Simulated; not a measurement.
Level of theory: DFT PBE, scalar-relativistic, plane waves, PAW. Settings: cutoff 420 eV, Γ-centred meshes spaced at most about 0.3 Å⁻¹, and about 0.25 Å⁻¹ or finer for metals (2π included), Gaussian smearing. No spin polarisation.

Each guess is relaxed in cell and atoms at zero pressure, on a coarse mesh first where it starts far from rest and then on a converged one. The steps can't lower the symmetry of the start, but it can rise. Energies are static (0 K, no zero-point motion).

Two unrelaxed guesses for Lu3Sc2O:

A.

```
Lu Sc O
1.0
     3.42144    0.00000    0.00000
     0.00000    3.42144    0.00000
     0.00000    0.00000   11.43722
Lu Sc O
3 2 1
Direct
  0.00000 0.00000 0.00000
  0.00000 0.00000 0.71455
  0.00000 0.00000 0.28545
  0.50000 0.50000 0.84736
  0.50000 0.50000 0.15264
  0.50000 0.50000 0.50000
```

B.

```
Lu Sc O
1.0
    -3.06633    3.06633    3.72736
     3.06633   -3.06633    3.72736
     3.06633    3.06633   -3.72736
Lu Sc O
3 2 1
Cartesian
  0.0000 3.0663 0.0000
  3.0663 0.0000 0.0000
  0.0000 0.0000 0.0000
  0.0000 0.0000 5.2465
  0.0000 0.0000 2.2082
  0.0000 0.0000 3.7274
```

Question: Do they relax into the same structure? If not, which is lower?

Answer: No. A ends lower, by 0.34 eV/atom. A: P4/mmm at 22.3 Å³/atom → P4/mmm at 21.9 Å³/atom; B: I4/mmm at 23.4 Å³/atom → I4/mmm at 25.2 Å³/atom. Counting Lu or Sc atoms around O (for each partner element, those within 1.25 times its shortest distance or 1.15 times the sum of covalent radii, where it is the nearest in units of that sum or under 1.3; a plus sign parts groups by distance over the sum of covalent radii), the end of A has O 8 and the end of B has O 2+4. End of A. Conventional cell: a = 3.146 Å, c = 13.295 Å. Around Lu on a site of symmetry 4/mmm lie 4 Lu at 3.15 Å and 8 Sc at 3.39 Å; around Sc lie 4 Sc at 3.15 Å and 8 Lu at 3.37–3.39 Å; O has 8 Lu at 2.72 Å and 4 O at 3.15 Å; 1 more site not described. End of B. Conventional cell: a = 5.573 Å, c = 9.751 Å. Around Lu on a site of symmetry mmm lie 2 Lu at 2.79 Å, 2 O at 2.79 Å, 4 Sc at 3.44 Å and 4 Lu at 3.94 Å; around Sc lie 1 O at 2.01 Å, 1 Lu at 2.87 Å and 4 Lu at 3.44 Å; O is surrounded by 2 Sc at 2.01 Å and 4 Lu at 2.79 Å; 1 more site not described.

Ends held by symmetry can be saddle points. A magnetic state wasn't ruled out in cells without spin, among them P4/mmm, I4/mmm.
